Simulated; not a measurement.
RaAlGeH (space group P3m1, from a cell of BaAlGeH)

The computed numbers are results of PBEsol, scalar-relativistic (no spin polarisation) in a plane-wave PAW code at 600 eV, Γ-centred 6×6×4 mesh, 0.05 eV Gaussian smearing; PAW files: the program's generated set soft_2.

```
CELL_PARAMETERS angstrom
4.37668 0.00000 0.00000
-2.18834 3.79032 0.00000
0.00000 0.00000 5.31737
ATOMIC_POSITIONS crystal
Ra 0.00000 0.00000 0.00345
Al 0.66667 0.33333 0.53885
Ge 0.33333 0.66667 0.45873
H 0.66667 0.33333 0.86388
```

The structure was built from a prototype; whether the compound forms in it isn't claimed.

Cell and atoms are those of this level's equilibrium.

The cell has space group P3m1 (read at 0.01 Å). In it the stress is -0.03, -0.03, 0.02, 0.00, 0.00, 0.00 GPa and the largest force component 0.008 eV/Å. Each change below starts from this cell, without further relaxation. Stress is in GPa, positive in compression, in the order xx, yy, zz, yz, xz, xy; energies are counted from the cell above.

Question: What happens when atom 1 (Ra) is moved by 0.08 Å along y?

Answer: The energy changes by 11.9 meV per cell, and the force on it along the shift is -0.293 eV/Å (−F/u = 3.66 eV/Å²). Stress: 0.45, -0.40, 0.09, -0.08, 0.00, 0.00.
```tsv
atom	Fx (eV/Å)	Fy	Fz
Ra1	0.000	-0.293	0.003
Al2	0.000	0.085	-0.003
Ge3	0.000	0.079	0.002
H4	0.000	0.129	-0.001
```

Question: A single strain component, atoms carried along, gave the stress -0.48, -0.48, -1.63, 0.00, 0.00, 0.00. Which component, and about how large?

Answer: An engineering strain of 2 % in zz; the energy changes by 9.1 meV per cell.

No spin–orbit coupling, a notable omission for heavy elements.

Run times: 3 timed runs behind this (PBEsol single point; inputs of 4 atoms) took 1.9 to 5.3 s of wall time each, on 4 threads of AMD EPYC 9R45 (Zen 5). Launch command: `dft run input.yaml --threads 4 --pin off --max-ram 4096MiB --backend cpu --events-out ev --progress --plain --runs-dir out`. The hosts were shared with other jobs. The program was a development build.
